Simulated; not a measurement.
The calculation used DFT PBE, scalar-relativistic, plane waves, PAW. Settings: cutoff 420 eV, Γ-centred meshes spaced at most about 0.3 Å⁻¹, and about 0.25 Å⁻¹ or finer for metals (2π included), Gaussian smearing. No spin polarisation in the final relaxations.

These are static total energies at zero pressure. All come from trial cells, and lower structures may exist.

Question: These unrelaxed guesses for Hf5Te are each relaxed within their symmetry. Order them by the energy at which they end, lowest first.
A.

```
CELL_PARAMETERS angstrom
5.16191 0.00000 0.00000
0.00000 5.16191 0.00000
0.00000 0.00000 6.15027
ATOMIC_POSITIONS crystal
Hf 0.71550 0.71550 0.50000
Hf 0.28450 0.28450 0.50000
Hf 0.28450 0.71550 0.50000
Hf 0.71550 0.28450 0.50000
Hf 0.50000 0.50000 0.00000
Te 0.00000 0.00000 0.00000
```

B.

```
CELL_PARAMETERS angstrom
3.82097 2.20604 2.99754
-3.82097 2.20604 2.99754
0.00000 -4.41207 2.99754
ATOMIC_POSITIONS crystal
Hf 0.14497 0.14497 0.14497
Hf 0.85503 0.85503 0.85503
Hf 0.50000 0.00000 0.50000
Hf 0.50000 0.50000 0.00000
Hf 0.00000 0.50000 0.50000
Te 0.50000 0.50000 0.50000
```

C.

```
CELL_PARAMETERS angstrom
0.00000 4.01435 4.01435
4.01435 0.00000 4.01435
4.01435 4.01435 0.00000
ATOMIC_POSITIONS crystal
Hf 0.75000 0.75000 0.75000
Hf 0.37500 0.37500 0.87500
Hf 0.37500 0.87500 0.37500
Hf 0.87500 0.37500 0.37500
Hf 0.37500 0.37500 0.37500
Te 0.00000 0.00000 0.00000
```

D.

```
CELL_PARAMETERS angstrom
5.88471 0.00000 0.00000
-2.94236 5.09631 0.00000
0.00000 0.00000 4.65104
ATOMIC_POSITIONS crystal
Hf 0.50000 0.00000 0.50000
Hf 0.50000 0.50000 0.50000
Hf 0.00000 0.50000 0.50000
Hf 0.33333 0.66667 0.00000
Hf 0.66667 0.33333 0.00000
Te 0.00000 0.00000 0.00000
```

Answer: B (ends in R-3m, 0 meV/atom), C (ends in F-43m, 0.32 eV/atom), A (ends in P4/mmm, 0.43 eV/atom), D (ends in P6/mmm, CaCu5 type, 0.57 eV/atom).

These runs have no spin–orbit coupling, which can matter for Hf and Te. A magnetic state wasn't ruled out in cells without spin, among them R-3m, F-43m, P6/mmm. Cells relaxed within their symmetry can be saddle points. Some types were kept out of the candidates beforehand, so the set may lack a known form.

Run times: 4 of the runs behind this (PBE cell relaxation; inputs of 6 atoms) needed 3 to 12 min of wall time each, on one thread of Intel Xeon at 2.7 GHz. Launch command: `dft run input.yaml --threads 1 --pin off --max-ram 2560MiB --backend cpu --events-out ev --progress --plain --runs-dir out`. The hosts were shared, and the program was a development build.
